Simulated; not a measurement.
ZrOSe as a Janus 1T monolayer, relaxed with r2SCAN. The sheet's in-plane cell has a = 3.486 Å, b = 3.486 Å (γ = 120.0°), and its outermost atoms lie 2.53 Å apart along the normal. Zr has 3 O at 2.16 Å and 3 Se at 2.67 Å; O has 3 Zr at 2.16 Å; Se has 3 Zr at 2.67 Å.

The axes x, y and z are those of this cell:
```
Zr O Se
1.0
     3.48623    0.00000    0.00000
    -1.74312    3.01916    0.00000
     0.00000    0.00000   30.04836
Zr O Se
1 1 1
Direct
  0.00000 0.00000 0.31021
  0.33333 0.66667 0.33629
  0.66667 0.33333 0.25205
```
Two periodic directions, a and b.

Unstrained: PBE gives an indirect gap of 1.081 eV, from Γ to Γ–M (0.64 of the way from Γ); the least direct gap is 1.362 eV at Γ. The r2SCAN gap is indirect, 1.382 eV (Γ to Γ–M (0.64 of the way from Γ)), below the direct gap of 1.658 eV at Γ. HSE06 gives an indirect gap of 1.851 eV, from Γ to Γ–M (0.67 of the way from Γ); the least direct gap is 2.171 eV at Γ. Meshes: PBE 12×12×1, r2SCAN 12×12×1, HSE06 6×6×1. Strains are changes of length per length. After each strain the atoms were relaxed again with r2SCAN within the symmetry that the strain leaves, so tilts or polar shifts that break it weren't tested; points keep the names that they have in the unstrained zone. Spin-unpolarised throughout. Whether this structure exists isn't addressed.

**Question.** Estimate what in-plane biaxial +2.0 % does to the gap.

**Answer.** PBE: the gap goes from 1.081 to 1.290 eV (+0.209 eV); the edges go from Γ → Γ–M (0.64) to Γ → Γ–M (0.55). r2SCAN: the gap goes from 1.382 to 1.599 eV (+0.217 eV); the edges go from Γ → Γ–M (0.64) to Γ → Γ–M (0.55). The r2SCAN energy rises by 13.2 meV an atom.

**Question.** Apply in-plane biaxial +1.0 %. How far does the gap move, against the unstrained cell?

**Answer.** PBE: the gap goes from 1.081 to 1.193 eV (+0.112 eV); the edges go from Γ → Γ–M (0.64) to Γ → Γ–M (0.60). r2SCAN: the gap goes from 1.382 to 1.498 eV (+0.116 eV); the edges go from Γ → Γ–M (0.64) to Γ → Γ–M (0.60). The r2SCAN energy rises by 3.4 meV an atom.

**Question.** Estimate what uniaxial -5.0 % along x, other directions held does to the gap.

**Answer.** PBE: the gap goes from 1.081 to 0.411 eV (-0.670 eV); the edges go from Γ → Γ–M (0.64) to Γ → Γ–M (0.68). r2SCAN: the gap goes from 1.382 to 0.672 eV (-0.710 eV); the edges go from Γ → Γ–M (0.64) to Γ → Γ–M (0.68). The r2SCAN energy rises by 36.6 meV an atom.

**Question.** Estimate what uniaxial +4.0 % along y, other directions held does to the gap.

**Answer.** PBE: the gap goes from 1.081 to 1.120 eV (+0.039 eV); the edges go from Γ → Γ–M (0.64) to Γ → Γ–M (0.55). r2SCAN: the gap goes from 1.382 to 1.418 eV (+0.036 eV); the edges go from Γ → Γ–M (0.64) to Γ → Γ–M (0.55). The r2SCAN energy rises by 20.3 meV an atom.

Spin-orbit coupling is left out.

Where an edge lies off the special points, it is a point of the mesh or the k point where a search put PBE's edge or least direct gap, reused for the other functionals, whose own edges may lie a little apart.

The meshes of the hybrids are coarse, so their gaps aren't converged to the digits shown.

For some runs the program warns that the potential is rough where the density is thin, which bears on empty states near the vacuum.

Wall time of the runs with 3 atoms in the input: PBE single point (5 runs), 5.1 to 12 s each; r2SCAN single point (5 runs), 12 to 25 s each; HSE06 single point, 1.9 min. They ran on 4 threads of Arm Neoverse V1. Launch command: `dft run input.yaml --threads 4 --pin off --max-ram 5529MiB --backend cpu --events-out ev --progress --plain --runs-dir out`. The times give a sense of scale, and aren't a controlled comparison. The hosts were shared, so the times are rough. The program was a development build.
